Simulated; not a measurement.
Computed with an electronic-structure code, DFT PBE, scalar-relativistic, plane waves, PAW. Settings: cutoff 420 eV, Γ-centred meshes spaced at most about 0.3 Å⁻¹, and about 0.25 Å⁻¹ or finer for metals (2π included), Gaussian smearing. No spin polarisation.

All energies are static (0 K, no zero-point motion).

Problem. Order these relaxed structures of MgZr₂O₃ by energy, lowest first, with the energy over the lowest of them.
A.

```
Mg Zr O
1.0
     2.99961    0.00000    0.00000
    -1.49981    2.59774    0.00000
     0.00000    0.00000    8.69754
Mg Zr O
1 2 3
Direct
  0.00000 0.00000 0.50000
  0.33333 0.66667 0.17892
  0.66667 0.33333 0.82108
  0.33333 0.66667 0.63692
  0.66667 0.33333 0.36307
  0.00000 0.00000 0.00000
```

B.

```
Mg Zr O
1.0
     2.68270   -4.64692    0.00000
     2.68270    4.64692    0.00000
    -1.76807    0.00000    5.48253
Mg Zr O
2 4 6
Direct
  0.83332 0.16668 0.00000
  0.16668 0.83332 0.00000
  0.00000 0.00000 0.50000
  0.33527 0.66473 0.50000
  0.66473 0.33527 0.50000
  0.50000 0.50000 0.00000
  0.07922 0.43118 0.78923
  0.56882 0.92078 0.21077
  0.43118 0.07922 0.78923
  0.92078 0.56882 0.21077
  0.78296 0.78296 0.79382
  0.21704 0.21704 0.20618
```

C.

```
Mg Zr O
1.0
     3.18759    0.00000    0.00000
    -1.59379    2.76053    0.00000
     0.00000    0.00000    9.36131
Mg Zr O
1 2 3
Cartesian
  0.0000 0.0000 4.6807
  1.5938 0.9202 7.9384
  0.0000 1.8404 1.4229
  0.0000 0.0000 6.7670
  0.0000 0.0000 0.0000
  0.0000 0.0000 2.5943
```

D.

```
Mg Zr O
1.0
     5.39278    0.00000    0.00000
    -2.69639    4.67029    0.00000
     0.00000    0.00000    3.09484
Mg Zr O
1 2 3
Direct
  0.00000 0.00000 0.00000
  0.33333 0.66667 0.50000
  0.66667 0.33333 0.50000
  0.41453 0.00000 0.00000
  0.00000 0.41453 0.00000
  0.58547 0.58547 0.00000
```

E.

```
Mg Zr O
1.0
    -1.78759    1.78759    6.70957
     1.78759   -1.78759    6.70957
     1.78759    1.78759   -6.70957
Mg Zr O
1 2 3
Direct
  0.00000 0.00000 0.00000
  0.65945 0.65945 0.00000
  0.34055 0.34055 0.00000
  0.75000 0.25000 0.50000
  0.50000 0.50000 0.00000
  0.25000 0.75000 0.50000
```

Solution. A (0 meV/atom), B (21 meV/atom), C (80 meV/atom), D (93 meV/atom), E (150 meV/atom). Forms: A P-3m1; B C2/m; C P-3m1; D P-62m; E I4/mmm. Counting O atoms around Mg and Zr (those within 1.25 times the shortest such distance or 1.15 times the sum of covalent radii; the shortest distance is added where it is long for a bond): A has Mg 6, Zr 6; B has Mg 6, Zr 6; C has Mg 2, Zr 6; D has Mg 3, Zr 6; E has Mg 4 from 2.5 Å, Zr 5. All come from invented guesses.

For metals, differences of a few meV/atom aren't resolved. Cells relaxed within their symmetry can be saddle points. Some candidate types were left out of the draw beforehand, so a known form may be missing.
